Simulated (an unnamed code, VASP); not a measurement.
## B in VASP and in the unnamed code

```xyz
1
Lattice="-1.0608 1.0608 1.6139 1.0608 -1.0608 1.6139 1.0608 1.0608 -1.6139" Properties=species:S:1:pos:R:3 pbc="T T T"
B     0.0000    0.0000    0.0000
```

Alike in both runs: task relaxation of cell and atoms; functional PBEsol; k mesh 10 × 10 × 10; occupations gaussian, width 0.1 eV; no spin polarisation.

|  | VASP | unnamed code |
| --- | --- | --- |
| version | VASP 6.6.1 | unnamed code |
| potentials or method | VASP PAW PBE potentials, release 64 (B) | scalar-relativistic, plane waves, PAW |
| plane-wave cutoff (eV) | 600 | 420 |
| valence electrons in the cell | 3 | 3 |

VASP gave:

* gap on the k mesh at the Fermi level, each at its own relaxed structure (eV): none
* relaxed volume (Å³/atom): 5.86
* relaxed cell length with the largest relative difference (Å): 2.050
* energy change over the relaxation (meV/atom): -208

Question: Estimate the unnamed code's values.

Answer: gap on the k mesh at the Fermi level, each at its own relaxed structure (eV): none; relaxed volume (Å³/atom): 5.84; relaxed cell length with the largest relative difference (Å): 2.048; energy change over the relaxation (meV/atom): -210.

A gap of «none» marks a metal or a gap that the smearing closes.

Caveats: the k mesh is coarse (spacing up to 0.42 Å⁻¹), so the values aren't converged; the volume moved by over 15 % (VASP); the PAW data sets were made with another functional, which shifts forces and pressure a little (VASP).
